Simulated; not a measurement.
Method: DFT PBE, scalar-relativistic, plane waves, PAW. All cells share a 420 eV cutoff and Γ-centred k meshes spaced at most about 0.3 Å⁻¹ (about 0.25 or finer for metals, 2π included). No spin polarisation.

All energies are static (0 K, no zero-point motion).

Two relaxed structures of Na2Nb2O:

A.

```yaml
crystal:
  lattice:
    - [3.40546, 0.00000, 0.00000]
    - [0.00000, 3.40546, 0.00000]
    - [0.00000, 0.00000, 11.08726]
  atoms:
    - { symbol: Na, position: [0.00000, 0.00000, 0.81309] }
    - { symbol: Na, position: [0.00000, 0.00000, 0.18691] }
    - { symbol: Nb, position: [0.00000, 0.50000, 0.54451] }
    - { symbol: Nb, position: [0.50000, 0.00000, 0.45549] }
    - { symbol: O, position: [0.00000, 0.00000, 0.00000] }
```

B.

```yaml
crystal:
  lattice:
    - [-1.76235, 1.76235, 9.11410]
    - [1.76235, -1.76235, 9.11410]
    - [1.76235, 1.76235, -9.11410]
  atoms:
    - { symbol: Na, position: [0.43151, 0.43151, 0.00000] }
    - { symbol: Na, position: [0.56849, 0.56849, 0.00000] }
    - { symbol: Nb, position: [0.75000, 0.25000, 0.50000] }
    - { symbol: Nb, position: [0.25000, 0.75000, 0.50000] }
    - { symbol: O, position: [0.00000, 0.00000, 0.00000] }
```

Problem. Which would you expect to be lower, and how large is the difference?

Solution. B is lower, by 160 meV/atom. A has space group P-4m2 (No. 115), 25.7 Å³/atom and no gap on its mesh; B has space group I4/mmm (No. 139), 22.6 Å³/atom and no gap. Counting Na or Nb atoms around O (for each partner element, those within 1.25 times its shortest distance or 1.15 times the sum of covalent radii, where it is the nearest in units of that sum or under 1.3; the shortest distance is added where it exceeds 1.18 times the sum of covalent radii), A has O 2 and B has O 8 from 2.8 Å. The denser one is the lower, and pressure would at first widen the difference. Even the lower one lies +0.43 eV/atom against the reference forms of the elements (uncorrected), so neither is stable at this level. In A, Na has 1 O at 2.07 Å, 4 Na at 3.41 Å and 2 Nb at 3.43 Å; Nb has 4 Nb at 2.60 Å, 4 Nb at 3.41 Å and 2 Na at 3.43 Å; O has 2 Na at 2.07 Å. In B, Na is surrounded by 1 Na at 2.50 Å, 4 O at 2.79 Å and 4 Na at 3.52 Å; Nb has 4 Nb at 2.49 Å and 4 Nb at 3.52 Å; around O lie 8 Na at 2.79 Å and 4 O at 3.52 Å. Both come from invented guesses. The lowest form computed isn't among them: it has space group P-3m1 (No. 164), 20.1 Å³/atom and lies 0.51 eV/atom below the best shown.

A magnetic state wasn't ruled out in cells without spin, among them P-4m2, I4/mmm. Cells relaxed within their symmetry can be saddle points. Some candidate types were left out of the draw beforehand, so a known form may be missing.
